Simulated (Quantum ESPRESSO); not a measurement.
# MgO (Periclase): modes at Γ and the response to a field, part 4 of 5

Which modes does MgO (Periclase) have at the zone centre?

Quantum ESPRESSO 7.5; DFT PBE, scalar-relativistic, plane waves, PseudoDojo norm-conserving pseudopotentials.

So far. Step 6 (Zone-centre analysis): The rule also moves an optical mode by 3.3 cm⁻¹. Step 8 (Modes along a direction of q (1 0 0)): The field moves one mode, from 366 to 680 cm⁻¹; the others stay.

The database entry behind the starting cell differs from later determinations by our own check (about 0.1 % long), so it need not match the best structure at ambient conditions.

## (10) Zone-centre response, volume × 0.94

It starts from a fresh copy of the ground state of step 9.

The input, ph.in:

```
phonons
&inputph
   prefix = 'x'
   outdir = './tmp'
   fildyn = 's.dyn'
   tr2_ph = 1.0d-18
   epsil = .true.
/
0.000000000000 0.000000000000 0.000000000000
```

Launch:

```console
$ OMP_NUM_THREADS=1 mpirun -n 4 ph.x -nk 4 -in ph.in > ph.out
```

Output:

```text
[banners, grids, parts of the stress and lines that vanish by symmetry left out]
[banner, memory and clock lines left out]
Program PHONON v.7.5

     ./tmp/x.save/

     IMPORTANT: XC functional enforced from input :
     Exchange-correlation= PBE
                           (   1   4   3   4   0   0   0)
     Any further DFT definition will be discarded
     Please, verify this is what you really want

     G-vector sticks info

     Reading collected, re-writing distributed wavefunctions in ./tmp/

     Number and degeneracy of irreps per q-point
       N         xq(1)         xq(2)         xq(3)   N irreps
       1   0.000000000   0.000000000   0.000000000       2
        3   3

     Calculation of q =    0.0000000   0.0000000   0.0000000

     phonons

     bravais-lattice index     =            2
     lattice parameter (alat)  =       7.8729  a.u.
     unit-cell volume          =     121.9967 (a.u.)^3
     number of atoms/cell      =            2
     number of atomic types    =            2
     kinetic-energy cut-off    =      92.0000  Ry
     charge density cut-off    =     368.0000  Ry
     convergence threshold     =      1.0E-18
     beta                      =       0.7000
     number of iterations used =            4
     Exchange-correlation= PBE
                           (   1   4   3   4   0   0   0)

     celldm(1)=    7.87292  celldm(2)=    0.00000  celldm(3)=    0.00000
     celldm(4)=    0.00000  celldm(5)=    0.00000  celldm(6)=    0.00000

     crystal axes: (cart. coord. in units of alat)
               a(1) = ( -0.5000  0.0000  0.5000 )
               a(2) = (  0.0000  0.5000  0.5000 )
               a(3) = ( -0.5000  0.5000  0.0000 )

     reciprocal axes: (cart. coord. in units 2 pi/alat)
               b(1) = ( -1.0000 -1.0000  1.0000 )
               b(2) = (  1.0000  1.0000  1.0000 )
               b(3) = ( -1.0000  1.0000 -1.0000 )

     Atoms inside the unit cell:

     Cartesian axes

     site n.  atom      mass           positions (alat units)
        1  Mg     24.3050   tau(    1) = (    0.00000    0.00000    0.00000  )
        2  O      15.9990   tau(    2) = (   -0.50000    0.50000    0.50000  )

     Computing dynamical matrix for
                    q = (   0.0000000   0.0000000   0.0000000 )

     49 Sym.Ops. (with q -> -q+G )

     G cutoff =  577.7767  (  14361 G-vectors)     FFT grid: ( 36, 36, 36)
     number of k points=    72
                       cart. coord. in units 2pi/alat
        k(    1) = (   0.0000000   0.0000000   0.0000000), wk =   0.0011574
        k(    2) = (  -0.0833333   0.0833333  -0.0833333), wk =   0.0092593
        k(    3) = (  -0.1666667   0.1666667  -0.1666667), wk =   0.0092593
        [... further k-points left out ...]

     PseudoPot. # 1 for Mg read from file:
     ./pseudo/Mg.upf
     Pseudo is Norm-conserving, Zval = 10.0
     Using radial grid of 1510 points,  4 beta functions with:
                l(1) =   0
                l(2) =   0
                l(3) =   1
                l(4) =   1

     PseudoPot. # 2 for O  read from file:
     ./pseudo/O.upf
     Pseudo is Norm-conserving + core correction, Zval =  6.0
     Using radial grid of  936 points,  5 beta functions with:
                l(1) =   0
                l(2) =   0
                l(3) =   1
                l(4) =   1
                l(5) =   2

     Mode symmetry, O_h (m-3m)  point group:

     Electric field:
     Dielectric constant
     Born effective charges as d Force / d E

     Atomic displacements:
     There are    2 irreducible representations

     Representation     1      3 modes -  To be done

     Representation     2      3 modes -  To be done

     Alpha used in Ewald sum =   2.8000

     Electric Fields Calculation

      iter #   1   av.it.:   5.9
      thresh= 1.000E-02 alpha_mix =  0.700 |ddv_scf|^2 =  1.210E-08

      iter #   2   av.it.:  11.3
      thresh= 1.100E-05 alpha_mix =  0.700 |ddv_scf|^2 =  8.103E-10

      iter #   3   av.it.:  10.6
      thresh= 2.847E-06 alpha_mix =  0.700 |ddv_scf|^2 =  4.459E-11

      iter #   4   av.it.:  10.5
      thresh= 6.678E-07 alpha_mix =  0.700 |ddv_scf|^2 =  2.593E-13

      iter #   5   av.it.:  11.7
      thresh= 5.092E-08 alpha_mix =  0.700 |ddv_scf|^2 =  4.535E-16

      iter #   6   av.it.:  11.4
      thresh= 2.130E-09 alpha_mix =  0.700 |ddv_scf|^2 =  9.802E-18

      iter #   7   av.it.:  11.3
      thresh= 3.131E-10 alpha_mix =  0.700 |ddv_scf|^2 =  1.319E-19

     End of electric fields calculation

          Dielectric constant in cartesian axis

          (       3.155603455       0.000000000       0.000000000 )
          (       0.000000000       3.155603455      -0.000000000 )
          (       0.000000000      -0.000000000       3.155603455 )

          Effective charges (d Force / dE) in cartesian axis without acoustic sum rule applied (asr)

           atom    1  Mg    Mean Z*:        1.97566
      Ex  (        1.97566       -0.00000        0.00000 )
      Ey  (       -0.00000        1.97566       -0.00000 )
      Ez  (        0.00000       -0.00000        1.97566 )
           atom    2  O     Mean Z*:       -1.97510
      Ex  (       -1.97510        0.00000       -0.00000 )
      Ey  (        0.00000       -1.97510       -0.00000 )
      Ez  (       -0.00000       -0.00000       -1.97510 )

          Effective charges Sum: Mean:        0.00055
              0.00055        0.00000        0.00000
              0.00000        0.00055       -0.00000
              0.00000       -0.00000        0.00055

          Effective charges (d Force / dE) in cartesian axis with asr applied:
           atom    1  Mg    Mean Z*:        1.97538
      E*x (        1.97538       -0.00000        0.00000 )
      E*y (       -0.00000        1.97538        0.00000 )
      E*z (        0.00000       -0.00000        1.97538 )
           atom    2  O     Mean Z*:       -1.97538
      E*x (       -1.97538        0.00000       -0.00000 )
      E*y (        0.00000       -1.97538       -0.00000 )
      E*z (       -0.00000        0.00000       -1.97538 )

     Representation #   1 modes #   1   2   3

     Self-consistent Calculation

      iter #   1   av.it.:   6.9
      thresh= 1.000E-02 alpha_mix =  0.700 |ddv_scf|^2 =  1.094E-06

      iter #   2   av.it.:  11.7
      thresh= 1.046E-04 alpha_mix =  0.700 |ddv_scf|^2 =  5.618E-09

      iter #   3   av.it.:  11.8
      thresh= 7.495E-06 alpha_mix =  0.700 |ddv_scf|^2 =  1.839E-10

      iter #   4   av.it.:  11.7
      thresh= 1.356E-06 alpha_mix =  0.700 |ddv_scf|^2 =  1.207E-12

      iter #   5   av.it.:  11.8
      thresh= 1.099E-07 alpha_mix =  0.700 |ddv_scf|^2 =  4.843E-15

      iter #   6   av.it.:  11.6
      thresh= 6.959E-09 alpha_mix =  0.700 |ddv_scf|^2 =  2.000E-16

      iter #   7   av.it.:  11.5
      thresh= 1.414E-09 alpha_mix =  0.700 |ddv_scf|^2 =  1.336E-18

      iter #   8   av.it.:  11.6
      thresh= 1.156E-10 alpha_mix =  0.700 |ddv_scf|^2 =  4.540E-20

     End of self-consistent calculation

     Convergence has been achieved

     Representation #   2 modes #   4   5   6

     Self-consistent Calculation

      iter #   1   av.it.:   7.9
      thresh= 1.000E-02 alpha_mix =  0.700 |ddv_scf|^2 =  4.228E-06

      iter #   2   av.it.:  11.8
      thresh= 2.056E-04 alpha_mix =  0.700 |ddv_scf|^2 =  2.619E-08

      iter #   3   av.it.:  12.1
      thresh= 1.618E-05 alpha_mix =  0.700 |ddv_scf|^2 =  8.711E-10

      iter #   4   av.it.:  11.0
      thresh= 2.951E-06 alpha_mix =  0.700 |ddv_scf|^2 =  5.925E-11

      iter #   5   av.it.:  11.1
      thresh= 7.697E-07 alpha_mix =  0.700 |ddv_scf|^2 =  1.217E-13

      iter #   6   av.it.:  12.1
      thresh= 3.488E-08 alpha_mix =  0.700 |ddv_scf|^2 =  4.316E-16

      iter #   7   av.it.:  11.1
      thresh= 2.077E-09 alpha_mix =  0.700 |ddv_scf|^2 =  3.539E-17

      iter #   8   av.it.:  11.8
      thresh= 5.949E-10 alpha_mix =  0.700 |ddv_scf|^2 =  8.955E-20

     End of self-consistent calculation

     Convergence has been achieved

     Number of q in the star =    1
     List of q in the star:
          1   0.000000000   0.000000000   0.000000000

          Dielectric constant in cartesian axis

          (       3.155603455       0.000000000       0.000000000 )
          (       0.000000000       3.155603455      -0.000000000 )
          (       0.000000000      -0.000000000       3.155603455 )

          Effective charges (d Force / dE) in cartesian axis without acoustic sum rule applied (asr)

           atom    1  Mg    Mean Z*:        1.97566
      Ex  (        1.97566       -0.00000        0.00000 )
      Ey  (       -0.00000        1.97566       -0.00000 )
      Ez  (        0.00000       -0.00000        1.97566 )
           atom    2  O     Mean Z*:       -1.97510
      Ex  (       -1.97510        0.00000       -0.00000 )
      Ey  (        0.00000       -1.97510       -0.00000 )
      Ez  (       -0.00000       -0.00000       -1.97510 )

          Effective charges Sum: Mean:        0.00055
              0.00055        0.00000        0.00000
              0.00000        0.00055       -0.00000
              0.00000       -0.00000        0.00055

          Effective charges (d Force / dE) in cartesian axis with asr applied:
           atom    1  Mg    Mean Z*:        1.97538
      E*x (        1.97538       -0.00000        0.00000 )
      E*y (       -0.00000        1.97538        0.00000 )
      E*z (        0.00000       -0.00000        1.97538 )
           atom    2  O     Mean Z*:       -1.97538
      E*x (       -1.97538        0.00000       -0.00000 )
      E*y (        0.00000       -1.97538       -0.00000 )
      E*z (       -0.00000        0.00000       -1.97538 )

     Diagonalizing the dynamical matrix

     q = (    0.000000000   0.000000000   0.000000000 )

 **************************************************************************
     freq (    1) =       1.683556 [THz] =      56.157371 [cm-1]
     freq (    2) =       1.683556 [THz] =      56.157371 [cm-1]
     freq (    3) =       1.683556 [THz] =      56.157371 [cm-1]
     freq (    4) =      12.780098 [THz] =     426.298171 [cm-1]
     freq (    5) =      12.780098 [THz] =     426.298171 [cm-1]
     freq (    6) =      12.780098 [THz] =     426.298171 [cm-1]
 **************************************************************************

     Mode symmetry, O_h (m-3m)  point group:

     freq (   1-   3) =         56.2  [cm-1]   --> T_1u G_15  G_4- I
     freq (   4-   6) =        426.3  [cm-1]   --> T_1u G_15  G_4- I
```

The job ended after 1.7 min (4 MPI ranks of Intel Xeon Platinum 8488C (Sapphire Rapids), shared host; 6.8 min of CPU time).

Numbers from this step:

```yaml
miss_of_the_charge_sum_rule: 5.60e-4 e
largest_acoustic_frequency_at_the_zone_centre_before_the_sum_rule: 56.16 cm⁻¹
highest_optical_zone_centre_mode_no_lo_to_term: 426.3 cm⁻¹
lowest_optical_zone_centre_mode: 426.3 cm⁻¹
mean_high_frequency_dielectric_constant: 3.156
largest_born_charge_in_size_third_of_the_trace: 1.976 e
```

Born charge (rows field, columns displacement), before the sum rule (e), principal values of the symmetric part by kind of site:

```csv
atom,atoms with these values,low,middle,high,mean
Mg1,1,1.98,1.98,1.98,1.98
O2,1,-1.98,-1.98,-1.98,-1.98
```

In full for Mg1:

```
1.98 0.00 0.00
0.00 1.98 0.00
0.00 0.00 1.98
```

High-frequency dielectric tensor:

```
3.16 0.00 0.00
0.00 3.16 0.00
0.00 0.00 3.16
```

The highest optical mode without the LO-TO term lies at 426.3 cm⁻¹.

## (11) Self-consistent run for the response, volume × 0.97

The input, scf.in:

```
&control
   calculation = 'scf'
   prefix = 'x'
   outdir = './tmp'
   pseudo_dir = './pseudo'
   tprnfor = .true.
   tstress = .true.
/
&system
   ibrav = 2
   celldm(1) = 7.95580131
   nat = 2
   ntyp = 2
   ecutwfc = 92.0
   occupations = 'fixed'
   nbnd = 10
/
&electrons
   conv_thr = 1.0d-12
   mixing_beta = 0.7
   electron_maxstep = 100
/
ATOMIC_SPECIES
 Mg     24.3050  Mg.upf
 O      15.9990  O.upf
ATOMIC_POSITIONS crystal
 Mg     0.000000000   0.000000000   0.000000000
 O      0.500000000   0.500000000   0.500000000
K_POINTS automatic
 12 12 12 0 0 0
```

Launch:

```console
$ OMP_NUM_THREADS=1 mpirun -n 4 pw.x -nk 4 -in scf.in > scf.out
```

Output:

```text
[banners, grids, parts of the stress and lines that vanish by symmetry left out]
[banner, memory and clock lines left out]
Program PWSCF v.7.5

[...]
kinetic-energy cutoff     =      92.0000  Ry
     charge density cutoff     =     368.0000  Ry
     scf convergence threshold =      1.0E-12
[...]
Exchange-correlation= PBE
                           (   1   4   3   4   0   0   0)
[...]
48 Sym. Ops., with inversion, found
[...]
number of k points=    72
[...]
End of self-consistent calculation
[...]
highest occupied, lowest unoccupied level (ev):     8.0717   12.8535
!    total energy              =    -152.10201541 Ry
[...]
convergence has been achieved in  13 iterations
[...]
atom    1 type  1   force =     0.00000000   -0.00000000   -0.00000000
     atom    2 type  2   force =     0.00000000    0.00000000    0.00000000
     Total force =     0.000000     Total SCF correction =     0.000000
[...]
total   stress  (Ry/bohr**3)                   (kbar)     P=       48.19
[...]
XML data file, charge density, pseudopotentials, collected wavefunctions
```

It took 9.3 s on 4 MPI ranks.

Numbers from this step:

* volume per atom: 9.327 Å³
* pressure: 4.819 GPa
* gap on the k-mesh: 4.782 eV

## (12) Linear response at Γ, volume × 0.97

It starts from a fresh copy of the ground state of step 11.

ph.in is that of step 10.

Launch:

```console
$ OMP_NUM_THREADS=1 mpirun -n 4 ph.x -nk 4 -in ph.in > ph.out
```

Output:

```text
[banners, grids, parts of the stress and lines that vanish by symmetry left out]
[banner, memory and clock lines left out]
Program PHONON v.7.5

[...]
Exchange-correlation= PBE
                           (   1   4   3   4   0   0   0)
[...]
kinetic-energy cut-off    =      92.0000  Ry
     charge density cut-off    =     368.0000  Ry
     convergence threshold     =      1.0E-18
[...]
Exchange-correlation= PBE
                           (   1   4   3   4   0   0   0)
[...]
q = (   0.0000000   0.0000000   0.0000000 )
     49 Sym.Ops. (with q -> -q+G )
     G cutoff =  590.0053  (  15065 G-vectors)     FFT grid: ( 36, 36, 36)
     number of k points=    72
[...]
Mode symmetry, O_h (m-3m)  point group:
[...]
Dielectric constant
[...]
End of electric fields calculation
          Dielectric constant in cartesian axis
          (       3.190951741      -0.000000000      -0.000000000 )
[...]
Ey  (        0.00000        1.98860       -0.00000 )
      Ez  (        0.00000        0.00000        1.98860 )
           atom    2  O     Mean Z*:       -1.98803
      Ex  (       -1.98803       -0.00000       -0.00000 )
      Ey  (       -0.00000       -1.98803        0.00000 )
      Ez  (       -0.00000        0.00000       -1.98803 )
          Effective charges Sum: Mean:        0.00057
[...]
Effective charges (d Force / dE) in cartesian axis with asr applied:
           atom    1  Mg    Mean Z*:        1.98831
[...]
atom    2  O     Mean Z*:       -1.98831
[...]
q = (    0.000000000   0.000000000   0.000000000 )
[...]
freq (    1) =       1.722349 [THz] =      57.451384 [cm-1]
     freq (    2) =       1.722349 [THz] =      57.451384 [cm-1]
     freq (    3) =       1.722349 [THz] =      57.451384 [cm-1]
     freq (    4) =      11.912016 [THz] =     397.342078 [cm-1]
     freq (    5) =      11.912016 [THz] =     397.342078 [cm-1]
     freq (    6) =      11.912016 [THz] =     397.342078 [cm-1]
[...]
Mode symmetry, O_h (m-3m)  point group:
     freq (   1-   3) =         57.5  [cm-1]   --> T_1u G_15  G_4- I
     freq (   4-   6) =        397.3  [cm-1]   --> T_1u G_15  G_4- I
```

The job ended after 1.7 min (4 MPI ranks).

Read from the output:

* miss of the charge sum rule: 5.70e-4 e
* largest acoustic frequency at the zone centre before the sum rule: 57.45 cm⁻¹
* highest optical zone-centre mode (no LO-TO term): 397.3 cm⁻¹
* lowest optical zone-centre mode: 397.3 cm⁻¹
* mean high-frequency dielectric constant: 3.191
* largest Born charge in size (third of the trace): 1.989 e

Born charge (rows field, columns displacement), before the sum rule (e), principal values of the symmetric part by kind of site:

```csv
atom,atoms with these values,low,middle,high,mean
Mg1,1,1.99,1.99,1.99,1.99
O2,1,-1.99,-1.99,-1.99,-1.99
```

In full for O2:

```
-1.99  0.00  0.00
 0.00 -1.99  0.00
 0.00  0.00 -1.99
```

The highest optical mode without the LO-TO term lies at 397.3 cm⁻¹, -29.0 from the run before.

## (13) Ground state, volume × 1.03

Changes to scf.in since step 11:

```diff
@@ -10,3 +10,3 @@
    ibrav = 2
-   celldm(1) = 7.95580131
+   celldm(1) = 8.11656789
    nat = 2
```

Launch:

```console
$ OMP_NUM_THREADS=1 mpirun -n 4 pw.x -nk 4 -in scf.in > scf.out
```

Output:

```text
[banners, grids, parts of the stress and lines that vanish by symmetry left out]
[banner, memory and clock lines left out]
Program PWSCF v.7.5

[...]
kinetic-energy cutoff     =      92.0000  Ry
     charge density cutoff     =     368.0000  Ry
     scf convergence threshold =      1.0E-12
[...]
Exchange-correlation= PBE
                           (   1   4   3   4   0   0   0)
[...]
48 Sym. Ops., with inversion, found
[...]
number of k points=    72
[...]
End of self-consistent calculation
[...]
highest occupied, lowest unoccupied level (ev):     7.3558   11.5706
!    total energy              =    -152.10208048 Ry
[...]
convergence has been achieved in  13 iterations
[...]
atom    1 type  1   force =     0.00000000    0.00000000    0.00000000
     atom    2 type  2   force =     0.00000000    0.00000000    0.00000000
     Total force =     0.000000     Total SCF correction =     0.000000
[...]
total   stress  (Ry/bohr**3)                   (kbar)     P=      -41.59
[...]
XML data file, charge density, pseudopotentials, collected wavefunctions
```

Wall time 8.7 s (4 MPI ranks).

This step gave:

```yaml
volume_per_atom: 9.904 Å³
pressure: -4.159 GPa
gap_on_the_k_mesh: 4.215 eV
```

## (14) Zone-centre response, volume × 1.03

It starts from a fresh copy of the ground state of step 13.

ph.in is that of step 12.

Launch:

```console
$ OMP_NUM_THREADS=1 mpirun -n 4 ph.x -nk 4 -in ph.in > ph.out
```

Output:

```text
[banners, grids, parts of the stress and lines that vanish by symmetry left out]
[banner, memory and clock lines left out]
Program PHONON v.7.5

[...]
Exchange-correlation= PBE
                           (   1   4   3   4   0   0   0)
[...]
kinetic-energy cut-off    =      92.0000  Ry
     charge density cut-off    =     368.0000  Ry
     convergence threshold     =      1.0E-18
[...]
Exchange-correlation= PBE
                           (   1   4   3   4   0   0   0)
[...]
q = (   0.0000000   0.0000000   0.0000000 )
     49 Sym.Ops. (with q -> -q+G )
     G cutoff =  614.0913  (  16049 G-vectors)     FFT grid: ( 36, 36, 36)
     number of k points=    72
[...]
Mode symmetry, O_h (m-3m)  point group:
[...]
Dielectric constant
[...]
End of electric fields calculation
          Dielectric constant in cartesian axis
          (       3.268341061      -0.000000000      -0.000000000 )
[...]
Ey  (       -0.00000        2.01390        0.00000 )
      Ez  (        0.00000        0.00000        2.01390 )
           atom    2  O     Mean Z*:       -2.01330
      Ex  (       -2.01330       -0.00000       -0.00000 )
      Ey  (       -0.00000       -2.01330        0.00000 )
      Ez  (       -0.00000        0.00000       -2.01330 )
          Effective charges Sum: Mean:        0.00060
[...]
Effective charges (d Force / dE) in cartesian axis with asr applied:
           atom    1  Mg    Mean Z*:        2.01360
[...]
atom    2  O     Mean Z*:       -2.01360
[...]
q = (    0.000000000   0.000000000   0.000000000 )
[...]
freq (    1) =       1.790933 [THz] =      59.739080 [cm-1]
     freq (    2) =       1.790933 [THz] =      59.739080 [cm-1]
     freq (    3) =       1.790933 [THz] =      59.739080 [cm-1]
     freq (    4) =      10.279978 [THz] =     342.903145 [cm-1]
     freq (    5) =      10.279978 [THz] =     342.903145 [cm-1]
     freq (    6) =      10.279978 [THz] =     342.903145 [cm-1]
[...]
Mode symmetry, O_h (m-3m)  point group:
     freq (   1-   3) =         59.7  [cm-1]   --> T_1u G_15  G_4- I
     freq (   4-   6) =        342.9  [cm-1]   --> T_1u G_15  G_4- I
```

Elapsed: 99 s, on 4 MPI ranks.

This step gave:

* miss of the charge sum rule: 6.00e-4 e
* largest acoustic frequency at the zone centre before the sum rule: 59.74 cm⁻¹
* highest optical zone-centre mode (no LO-TO term): 342.9 cm⁻¹
* lowest optical zone-centre mode: 342.9 cm⁻¹
* mean high-frequency dielectric constant: 3.268
* largest Born charge in size (third of the trace): 2.014 e

Born charge (rows field, columns displacement), before the sum rule (e), principal values of the symmetric part by kind of site:

```csv
atom,atoms with these values,low,middle,high,mean
Mg1,1,2.01,2.01,2.01,2.01
O2,1,-2.01,-2.01,-2.01,-2.01
```

In full for O2:

```
-2.01  0.00  0.00
 0.00 -2.01  0.00
 0.00  0.00 -2.01
```

The highest optical mode without the LO-TO term lies at 342.9 cm⁻¹, -54.4 from the run before.

(Continued in part 5 of 5.)

[Host names and launcher messages were left out of these logs when they were recorded.]

[Logs are printed without paths, hosts, clocks, repeated set-up lines and the standing remarks that a program may print on its own settings, such as how far it seeks lower states.]

[Hosts, paths, dates, database ids (printed as entryN), source tags and the programs' standing remarks are cut or masked in the printed files.]
